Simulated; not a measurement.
What a trial cell of BaTa3 relaxes into

Theory: DFT PBE, scalar-relativistic, plane waves, PAW. Cutoff 420 eV, Γ-centred k mesh, Gaussian smearing, no spin polarisation in the final step.

BaTa3 was placed on the BiF3 (D0_3) structure type (Fm-3m, No. 225), with Ba in place of Bi, Ta in place of F, at a guessed volume.

```xyz
4
Lattice="0.0000 3.6863 3.6863 3.6863 0.0000 3.6863 3.6863 3.6863 0.0000" Properties=species:S:1:pos:R:3 pbc="T T T"
Ba    0.0000    0.0000    0.0000
Ta    3.6863    3.6863    3.6863
Ta    1.8432    1.8432    1.8432
Ta    5.5295    5.5295    5.5295
```

Cell and atoms relax at zero pressure; the relaxation can't lower the symmetry of the start. After a coarse first stage the cell is made exact in the group found at 0.06 Å.

Energies over the elements count from the elements' standard structures at the same level, with no empirical corrections.

Question: Which crystal results?

Answer: It keeps Fm-3m (No. 225). The result has the BiF3 (D0_3) structure. Conventional cell: a = 7.001 Å. Around Ba lie 8 Ta at 3.03 Å and 6 Ta at 3.50 Å; Ta on Wyckoff site b (1 atom of the primitive cell) is coordinated by 8 Ta at 3.03 Å and 6 Ba at 3.50 Å; around Ta on Wyckoff site c (2 atoms of the primitive cell) lie 4 Ba at 3.03 Å, 4 Ta at 3.03 Å and 6 Ta at 3.50 Å.

```xyz
4
Lattice="0.0000 3.5007 3.5007 3.5007 0.0000 3.5007 3.5007 3.5007 0.0000" Properties=species:S:1:pos:R:3 pbc="T T T"
Ba    0.0000    0.0000    0.0000
Ta    3.5007    3.5007    3.5007
Ta    1.7504    1.7504    1.7504
Ta    5.2511    5.2511    5.2511
```

Question: What are its volume, energy, density and gap?

Answer: The volume per atom is 21.45 Å³. The density is 13.16 g/cm³. The energy over the elements is 1.11 eV/atom and the gap on the 12×12×12 mesh is 0 eV (a metal).

The final run used a 12×12×12 mesh on its 4-atom cell and 0.10 eV smearing. For metals, differences of a few meV/atom aren't resolved. Spin–orbit coupling is left out. Symmetry constrained the relaxation, so the result can be a saddle point. The steps took roughly 50 core-seconds in all.

Cost: 3 runs of about 0.77 core-minutes in all, on Intel Xeon Platinum 8375C (Ice Lake) (shared hosts).